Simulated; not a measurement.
## EuCl₂: settings compared

The input file (plane waves):

```yaml
crystal:
  lattice:
    - [0.0, 3.43501407, 3.43501407]
    - [3.43501407, 0.0, 3.43501407]
    - [3.43501407, 3.43501407, 0.0]
  atoms:
    - { symbol: Eu, position: [0.0, 0.0, 0.0], spin: 6.9 }
    - { symbol: Cl, position: [0.25, 0.25, 0.25] }
    - { symbol: Cl, position: [0.75, 0.75, 0.75] }
kpoints:
  mp_grid: { grid: [5, 5, 5], shift: [0, 0, 0] }
magnetization:
  spin_polarized: true
scf:
  occupations: { method: fermi_dirac }
hamiltonian:
  pseudopotentials: { kind: paw }
  xc: pbe
  hubbard:
    projectors: all-electron-ortho-atomic
    sites: [{ species: Eu, l: f, u_eff: 4.48 }]
basis:
  ecutwfc: 420
output:
  forces: true
  stress: true
  eigenvalues: true
relax:
  max_steps: 40
  cell: {}
```

Run with:

```bash
dft run input.yaml --threads 1 --pin off --max-ram 2560MiB --backend cpu --events-out ev --progress --plain --runs-dir out
```

Origin of the cell: a known structure type with other elements, at an estimated volume, so it need not be a known compound.

The smearing width isn't typed, so it takes its default of 0.1 eV.

Output of this run (shortened):

```
Eu: projections on atomic orbitals take those of the free atom [Kr 4d10] 4f7 5s2 5p6 5d0 6s2, of charge +0.00 (hamiltonian.pseudopotentials.projection_atoms); the dataset's partial waves leav […]
Cl: projections on atomic orbitals take those of the free atom [Ne] 3s2 3p5, of charge +0.00 (hamiltonian.pseudopotentials.projection_atoms); the dataset's partial waves leave at most 2.1e-7 […]
Pseudopotentials: kind: paw
Pseudopotential: Eu, paw, valence charge 17, recommended cutoff 420 eV (normal), Eu.paw
Pseudopotential: Cl, paw, valence charge 7, recommended cutoff 420 eV (normal), Cl.paw
Functional definition: PBE
  exchange = pbe_x(kappa = kappa, mu = beta*pi^2/3)
  correlation = pbe_c(beta = beta)
Crystal: 3 atoms, lattice volume = 81.062 Å³
Basis set: ecut = 420 eV, 1591 PW (Γ), exchange–correlation on 72×72×72 points (8 copies of the dense FFT grid, shifted against one another)
Bands: 23, of which v1, the nominal top of the filled ones, is band 16 counted from 1 (15 counted from 0)
Symmetry: 48 space group operations
[… 8 lines left out …]
Initial density: superposition of atomic densities (chi_scale 0.1, normalization cell)
Starting moments: Σ|m| = 6.9 μB on 1 of 3 sites
Functional: x = pbe(κ = 0.804, μ = 0.219515), c = pbe(β = 0.066725)
SCF iter   1: F=—  HF=-10930.765440 eV  Δρ=2.33e-1  dr2=3.21e0  dr2_m=3.06e1  M=7.000 μB ∫|m|=7.245 μB
SCF iter   2: F=—  HF=-10923.839588 eV  Δρ=3.31e-2  dr2=3.80e-1  dr2_m=4.35e-1  M=7.000 μB ∫|m|=7.137 μB  defer=30
SCF iter   3: F=—  HF=-10926.459685 eV  Δρ=9.10e-3  dr2=6.78e-2  dr2_m=1.14e-2  M=7.000 μB ∫|m|=7.112 μB  defer=33
SCF iter   4: F=—  HF=-10929.372022 eV  Δρ=3.75e-3  dr2=1.03e-2  dr2_m=5.90e-3  M=7.000 μB ∫|m|=7.100 μB  defer=32
SCF iter   5: F=—  HF=-10931.086861 eV  Δρ=4.30e-3  dr2=8.69e-4  dr2_m=1.00e-2  M=7.000 μB ∫|m|=7.092 μB  defer=34
[… 4 lines left out …]
SCF iter  10: F=—  HF=-10932.534352 eV  Δρ=9.51e-5  dr2=1.24e-5  dr2_m=4.08e-6  M=7.000 μB ∫|m|=7.083 μB  defer=32
SCF iter  11: F=—  HF=-10932.534350 eV  Δρ=1.85e-5  dr2=1.44e-7  dr2_m=2.11e-7  M=7.000 μB ∫|m|=7.083 μB  defer=32
SCF iter  12: F=-10932.534350 eV  HF=-10932.534350 eV  Δρ=2.83e-6  dr2=2.02e-9  dr2_m=3.00e-9  M=7.000 μB ∫|m|=7.083 μB
SCF iter  13: F=-10932.534350 eV  HF=-10932.534350 eV  Δρ=2.66e-7  dr2=8.13e-11  dr2_m=1.77e-11  M=7.000 μB ∫|m|=7.083 μB
SCF iter  14: F=-10932.534350 eV  HF=-10932.534350 eV  Δρ=7.84e-8  dr2=7.66e-12  dr2_m=2.04e-12  M=7.000 μB ∫|m|=7.083 μB
relax step   1: F+E_penalty+E_count = -10932.534350 eV  Δ(F+E_penalty+E_count) = +0.000e0 eV  max|allowed force component| = 1.156e-18 eV/Å  Δτ_max = 0.0000 Å  P = +2.517 GPa  Ω = 81.062 Å³ […]
relax step   2: F+E_penalty+E_count = -10932.571749 eV  Δ(F+E_penalty+E_count) = -3.740e-2 eV  max|allowed force component| = 1.658e-17 eV/Å  Δτ_max = 0.0000 Å  P = -0.082 GPa  Ω = 86.545 Å³ […]
relax step   3: F+E_penalty+E_count = -10932.571855 eV  Δ(F+E_penalty+E_count) = -1.055e-4 eV  max|allowed force component| = 1.619e-17 eV/Å  Δτ_max = 0.0000 Å  P = -0.008 GPa  Ω = 86.360 Å³ […]
relax step   4: F+E_penalty+E_count = -10932.573545 eV  Δ(F+E_penalty+E_count) = -1.690e-3 eV  max|allowed force component| = 1.609e-17 eV/Å  Δτ_max = 0.0000 Å  P = -0.009 GPa  Ω = 86.360 Å³  stress off target by 8.82e-3 GPa […]
WARN: a single-point calculation of the run's input, under the relaxation's own `scf.mixing.negative_modes` where the relaxation goes by `scf.lower_state_search: light` itself or types `scf.m […]
SCF 1 converged in 12 iterations: F = -10932.573545 eV  dr2 = 1.40e-9
SCF converged after 6 iterations
Magnetization: 7.0000 μB (19.0000 up, 12.0000 down)
Absolute magnetization: 7.0837 μB (∫|ρ↑−ρ↓|, with the PAW one-centre terms)
Spin contamination: 0.0062 ħ² per cell (⟨S²⟩ above its minimum at these occupations)
Per-site moments (μB) at R_I (Å): [(6.898976, 1.253282), (-0.015835, 1.253282), (-0.015835, 1.253282)]
Free energy (F): -10932.573545 eV
Harris-Foulkes:  -10932.573545 eV  (|F-HF|=8.00e-11)
Internal energy: -10932.573545 eV  (E = F + TS)
E sigma→0 (E₀):  -10932.573545 eV
Entropy (-TS):   -0.000000 eV (-0.000 meV/atom)
Fermi energy:    7.583641 eV
--- Per-component energies (eV) ---
  E_band       = -97.845204
  E_kinetic    = 670.602265
  E_local      = -2814.711558  (includes V_loc(G=0)·N_el)
  E_nonlocal   = 541.544104
  E_hartree    = 1095.186648
  E_xc         = -390.705567
  E_vxc        = -445.901804  (∫ρ·V_xc dr)
  E_hubbard    = 0.048612  (on-site DFT+U / exact-exchange correction)
  E_vhub       = -15.600878  (the Hubbard potential's part of the band-sum identity)
  E_paw        = -7712.579099  (= ΣΔE_a)
  E_vpaw       = -224.150721  (= ΣTr[D̂ρ^β])
  E_aug_tail   = 0.000181  (compensation charges beyond the density's cutoff)
  E_ewald      = -2321.959130
  E_smearing   = -0.000000  (= −TS)
  Σ components = -10932.573545   (vs F -10932.573545, Δ=0.00e0)
--- Forces (eV/Å), atoms counted from 1 ---
  atom   1  Eu    -0.000000     0.000000    -0.000000
  atom   2  Cl    -0.000000     0.000000     0.000000
  atom   3  Cl     0.000000    -0.000000    -0.000000
  max |Σ_I F_I| component: 1.16e-18 eV/Å
--- Stress (GPa, compression-positive) ---
       -0.008821       0.000000      -0.000000
       -0.000000      -0.008821      -0.000000
       -0.000000       0.000000      -0.008821
  P = ⅓ Tr σ = -0.0088 GPa (-0.088 kbar)
--- Relaxed structure (3 steps of the walk, 3 accepted, 1 SCFs on fresh bases) ---
  F+E_penalty+E_count = -10932.573545 eV   max|allowed force component| = 1.609e-17 eV/Å   (the final SCF, on the basis selected at the relaxed cell)
  cell:  # Å, volume = 86.3601 Å³
    - [0.0, 3.508281, 3.508281]
    - [3.508281, 0.0, 3.508281]
    - [3.508281, 3.508281, 0.0]
  atoms:
    - { symbol: Eu, position: [0.0, 0.0, 0.0] }
    - { symbol: Cl, position: [0.250000, 0.250000, 0.250000] }
    - { symbol: Cl, position: [0.75, 0.75, 0.75] }
```

The same input was run again with these changes:

1. `hamiltonian.xc` pbe → lda; `accuracy` default → medium
2. `relax.f_tol` default → 0.005; `relax.max_displacement` default → 0.1
3. `accuracy` default → high; `hamiltonian.xc` pbe → rpbe
4. `scf.occupations.method` fermi_dirac → tetrahedron; `scf.initial_density.chi_scale` default → 0.3

```csv
run,end,SCF iterations,volume (Å³/atom),max force component (eV/Å),moment (μB),ΔE(σ→0) (meV/atom)
base,converged,44,28.79,0.000,7.00,0
1,converged,41,25.65,0.000,7.00,–
2,converged,44,28.79,0.000,7.00,0.00
3,converged,43,30.67,0.000,7.00,–
4,converged,49,28.79,0.000,7.00,0.00
```

Energies are compared only where functional, datasets, charge and starting cell are the same.

Caveats of the base run: no spin-orbit coupling, though heavy elements are present; one start, so the magnetic state may not be the lowest; the end state was compared with a single point and may differ; the relaxation held the start's symmetry, so the end may be a saddle point.

Run 3: forces of this functional can be a tenth off on datasets made under PBE.
Run 4: forces and stress under tetrahedra may miss the slope of the energy.

The base run took 35 s on 1 thread of Arm Neoverse N1, with other jobs on the host, peak memory 0.39 GiB, from the program's own first density.
